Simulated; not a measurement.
Ni₃Te₄: settings compared

Input:

```yaml
crystal:
  lattice:
    - [0.0, 3.849866, 0.0]
    - [-3.091094, -1.924933, 5.642009]
    - [6.437637, -1.924933, 0.0]
  atoms:
    - { symbol: Ni, position: [0.0, 0.0, 0.0] }
    - { symbol: Ni, position: [0.0, 0.25, 0.75] }
    - { symbol: Ni, position: [0.0, 0.75, 0.25] }
    - { symbol: Te, position: [0.33333, 0.458, 0.20866] }
    - { symbol: Te, position: [0.66667, 0.542, 0.79134] }
    - { symbol: Te, position: [0.33333, 0.958, 0.70866] }
    - { symbol: Te, position: [0.66667, 0.042, 0.29134] }
  symmetry: { tolerance: 0.0003 }
kpoints:
  mp_grid: { grid: [5, 5, 5], shift: [0, 0, 0] }
magnetization:
  spin_polarized: false
scf:
  occupations: { method: fermi_dirac }
hamiltonian:
  pseudopotentials: { kind: paw }
  xc: pbe
basis:
  ecutwfc: 420
output:
  forces: true
  stress: true
  eigenvalues: true
  write_density: true
  write_potential: true
  elf: true
  volumetric_format: npy
```

The command:

```bash
dft run input.yaml --threads 1 --pin off --max-ram 2560MiB --backend cpu --events-out ev --progress --plain --runs-dir out
```

Origin of the cell: a known structure type with other elements, at an estimated volume, so it need not be a known compound.

The smearing width isn't typed, so it takes its default of 0.1 eV.

Output of this run (shortened):

```
SCF iter   1: F=—  HF=-45440.197006 eV  Δρ=3.84e-3  dr2=1.44e-2  defer=58
SCF iter   2: F=—  HF=-45440.196005 eV  Δρ=2.34e-3  dr2=6.25e-3  defer=78
SCF iter   3: F=—  HF=-45440.194481 eV  Δρ=1.27e-3  dr2=1.82e-3  defer=78
SCF iter   4: F=—  HF=-45440.194170 eV  Δρ=2.29e-4  dr2=1.02e-4  defer=78
SCF iter   5: F=—  HF=-45440.194153 eV  Δρ=5.73e-5  dr2=5.08e-6  defer=78
SCF iter   6: F=—  HF=-45440.194149 eV  Δρ=7.07e-5  dr2=5.53e-6  defer=78
SCF iter   7: F=—  HF=-45440.194149 eV  Δρ=3.08e-5  dr2=1.03e-6  defer=78
SCF iter   8: F=-45440.194149 eV  HF=-45440.194149 eV  Δρ=6.88e-6  dr2=4.64e-8
SCF 1 converged in 8 iterations: F = -45440.194149 eV  dr2 = 4.64e-8
SCF converged after 8 iterations
Free energy (F): -45440.194149 eV
Harris-Foulkes:  -45440.194149 eV  (|F-HF|=4.20e-8)
Internal energy: -45440.037087 eV  (E = F + TS)
E sigma→0 (E₀):  -45440.115618 eV
Entropy (-TS):   -0.157062 eV (-22.437 meV/atom)
Fermi energy:    13.892668 eV
--- Per-component energies (eV) ---
  E_band       = -1857.274926
  E_kinetic    = 1581.687796
  E_local      = -17803.708548  (includes V_loc(G=0)·N_el)
  E_nonlocal   = 683.633804
  E_hartree    = 8777.805268
  E_xc         = -753.626742
  E_vxc        = -747.691631  (∫ρ·V_xc dr)
  E_paw        = -23555.873593  (= ΣΔE_a)
  E_vpaw       = -3126.813158  (= ΣTr[D̂ρ^β])
  E_aug_tail   = 0.000862  (compensation charges beyond the density's cutoff)
  E_ewald      = -14369.955933
  E_smearing   = -0.157062  (= −TS)
  Σ components = -45440.194149   (vs F -45440.194149, Δ=0.00e0)
--- Forces (eV/Å), atoms counted from 1 ---
  atom   1  Ni     0.000000     0.000000     0.000000
  atom   2  Ni     0.111950    -0.000000     0.510215
  atom   3  Ni    -0.111950     0.000000    -0.510215
  atom   4  Te     0.170566    -0.000000     0.606853
  atom   5  Te    -0.170566     0.000000    -0.606853
  atom   6  Te    -0.468037     0.000000    -0.187357
  atom   7  Te     0.468037    -0.000000     0.187357
  max |Σ_I F_I| component: 0.0 eV/Å
--- Stress (GPa, compression-positive) ---
        2.124873      -0.000000       2.280826
       -0.000000       5.794158      -0.000000
        2.280822      -0.000000       4.535973
  P = ⅓ Tr σ = 4.1517 GPa (41.517 kbar)
```

The same input was run again with these changes:

1. `magnetization` { spin_polarized: false } → { spin_polarized: true } (starts: random); `scf.eigensolver.kind` default → davidson; typed moments: Ni1 -2, Ni2 1, Ni3 4, Te4 2, Te5 -4, Te6 0.5, Te7 -0.5
2. `kpoints.mp_grid.grid` [5, 5, 5] → [3, 3, 3]
3. `hamiltonian.xc` pbe → lda
4. `scf.max_iter` default → 1

```
 run                end  SCF iterations  P (GPa)  max force component (eV/Å)  moment (μB)  ΔE(σ→0) (meV/atom)
base          converged               8     4.15                       0.607            –                   0
   1        cut by time              18        –                           –            –                   –
   2          converged               9     4.20                       0.573            –              -15.41
   3          converged               9    -3.49                       0.550            –                   –
   4  SCF not converged               1        –                           –            –                   –
```

Energies are compared only where functional, datasets, charge and starting cell are the same.

Not properties of the system: run 2 (too coarse or loose: `kpoints.mp_grid.grid` = [3, 3, 3]).

Caveats of the base run: no spin polarisation, so a magnetic state may lie lower; no spin-orbit coupling, though heavy elements are present; the k mesh is coarse if the cell is a metal.

Time of the base run: 40 s on 1 thread of Arm Neoverse V1, on a shared host, peak memory 0.56 GiB, from the program's own first density.
